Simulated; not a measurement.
# TiMo: from a trial structure to a relaxed crystal

The calculation used DFT PBE, scalar-relativistic, plane waves, PAW.

TiMo was placed on the sites of a reported LiPd cell (P-6m2, No. 187), with Ti in place of Li, Mo in place of Pd, at a guessed volume.

Input of the last, converged step (default PAW datasets):

```yaml
crystal:
  lattice:
    - [2.9310002158, 0.0, 0.0]
    - [-1.4655001079, 2.5383206454, 0.0]
    - [0.0, 0.0, 4.3949129952]
  atoms:
    - { symbol: Ti, position: [0.6666666667, 0.3333333333, 0.0] }
    - { symbol: Mo, position: [0.0, 0.0, 0.5] }
basis:
  ecutwfc: 420
kpoints:
  mp_grid: { grid: [24, 24, 12] }
hamiltonian:
  xc: pbe
scf:
  occupations: { method: gaussian, width: 0.1 }
output:
  forces: true
  stress: true
  eigenvalues: true
relax:
  adjacent_minimum: "off"
  f_tol: 0.01
  max_steps: 80
  cell: { stress_tol: 0.05 }
```

Launched as:

```bash
dft run input.yaml --threads 1 --pin off --max-ram 2560MiB --backend cpu --events-out ev --progress --plain --runs-dir out
```

Time: 4 min on 1 thread of Intel(R) Xeon(R) Platinum 8375C CPU @ 2.90GHz (Ice Lake), with other jobs on the host, peak memory 0.62 GiB.

End of the output:

```
SCF converged after 6 iterations
Free energy (F): -7455.254971 eV
Harris-Foulkes:  -7455.254971 eV  (|F-HF|=9.09e-13)
Internal energy: -7455.240436 eV  (E = F + TS)
E sigma→0 (E₀):  -7455.247703 eV
Entropy (-TS):   -0.014535 eV (-7.268 meV/atom)
Fermi energy:    17.010186 eV
--- Per-component energies (eV) ---
  E_band       = -219.391700
  E_kinetic    = 713.831875
  E_local      = -1619.628902  (includes V_loc(G=0)·N_el)
  E_nonlocal   = 151.522562
  E_hartree    = 600.447821
  E_xc         = -280.839916
  E_vxc        = -350.799067  (∫ρ·V_xc dr)
  E_paw        = -4249.099823  (= ΣΔE_a)
  E_vpaw       = -315.213992  (= ΣTr[D̂ρ^β])
  E_aug_tail   = 0.000171  (compensation charges beyond the density's cutoff)
  E_ewald      = -2771.474223
  E_smearing   = -0.014535  (= −TS)
  E_closure    = 0.000000  (closes the sum)
  Σ components = -7455.254971   (vs F -7455.254971, Δ=0.00e0)
--- Forces (eV/Å), atoms counted from 1 ---
  atom   1  Ti     0.00000000     0.00000000     0.00000000
  atom   2  Mo     0.00000000     0.00000000     0.00000000
  max |Σ_I F_I| component: 1.11e-16 eV/Å
--- Stress (GPa, compression-positive) ---
        0.045875       0.000000       0.000000
        0.000000       0.045875       0.000000
        0.000000       0.000000       0.029553
  P = ⅓ Tr σ = 0.0404 GPa (0.404 kbar)
--- Relaxed structure (10 steps of the walk, 9 accepted, 2 SCFs on fresh bases) ---
  F+E_penalty+E_count = -7455.25497103 eV   max|allowed force component| = 1.110e-16 eV/Å   (the final SCF, on the basis selected at the relaxed cell)
  cell:  # Å, volume = 32.8120 Å³
    - [2.821149, 0.000000, 0.0]
    - [-1.410575, 2.443187, 0.0]
    - [0.0, 0.0, 4.760474]
  atoms:
    - { symbol: Ti, position: [0.666667, 0.333333, 0.0] }
    - { symbol: Mo, position: [0.000000, 0.000000, 0.500000] }
```

Absolute energies hang on the potentials; compare differences alone.

The result has space group P-6m2 (No. 187). Ti is coordinated by 6 Ti at 2.82 Å and 6 Mo at 2.88 Å; around Mo lie 6 Mo at 2.82 Å and 6 Ti at 2.88 Å.

Against the elements it lies at 0.22 eV/atom. Formation energies are uncorrected and refer to the elements' standard structures at the same level.

For metals, differences of a few meV/atom aren't resolved.

A structure relaxed within its symmetry needn't be a true minimum.